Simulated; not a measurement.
All numbers below come from DFT PBE, scalar-relativistic, plane waves, PAW. Settings: cutoff 420 eV, Γ-centred meshes spaced at most about 0.3 Å⁻¹, and about 0.25 Å⁻¹ or finer for metals (2π included), Gaussian smearing. No spin polarisation.

These are static total energies at zero pressure.

Compare these two cells of Hf3F2, each relaxed at this level.

1.

```
Hf F
1.0
     3.21545    0.00000    0.00000
    -1.60772    2.78466    0.00000
     0.00000    0.00000   20.93663
Hf F
6 4
Direct
  0.66667 0.33333 0.86721
  0.33333 0.66667 0.13279
  0.33333 0.66667 0.36721
  0.66667 0.33333 0.63279
  0.00000 0.00000 0.75000
  0.00000 0.00000 0.25000
  0.33333 0.66667 0.93128
  0.66667 0.33333 0.06872
  0.66667 0.33333 0.43128
  0.33333 0.66667 0.56872
```

2.

```
Hf F
1.0
     3.20936    0.00000    0.00000
    -1.60468    2.77938    0.00000
     0.00000    0.00000   10.49545
Hf F
3 2
Direct
  0.33333 0.66667 0.23438
  0.66667 0.33333 0.76562
  0.00000 0.00000 0.00000
  0.66667 0.33333 0.36219
  0.33333 0.66667 0.63781
```

**Question.** Which would you expect to be lower, and how large is the difference?

**Answer.** They are level within the accuracy (4 meV/atom apart, with cell 2 the lower in these runs). Cell 1 has space group P6_3/mmc (No. 194), 18.7 Å³/atom and no gap on its mesh; cell 2 has space group P-3m1 (No. 164), 18.7 Å³/atom and no gap. In cell 1, around Hf on a site of symmetry 3m lie 3 F at 2.29 Å and 9 Hf at 3.08–3.22 Å; Hf on a site of symmetry -6m2 has 12 Hf at 3.08–3.22 Å; F is surrounded by 3 Hf at 2.29 Å. In cell 2, Hf on a site of symmetry 3m has 3 F at 2.29 Å and 9 Hf at 3.08–3.21 Å; around Hf on a site of symmetry -3m lie 12 Hf at 3.08–3.21 Å; around F lie 3 Hf at 2.29 Å. Both come from invented guesses.

The k mesh leaves some 4 meV/atom of noise in the energy of each metallic cell. No dispersion correction is applied, so the spacing and binding between layers, chains or molecules are poorly described (P6_3/mmc, P-3m1), and this can change margins and order among such cells. Spin–orbit coupling, which can matter for Hf, is left out. Cells relaxed within their symmetry can be saddle points.
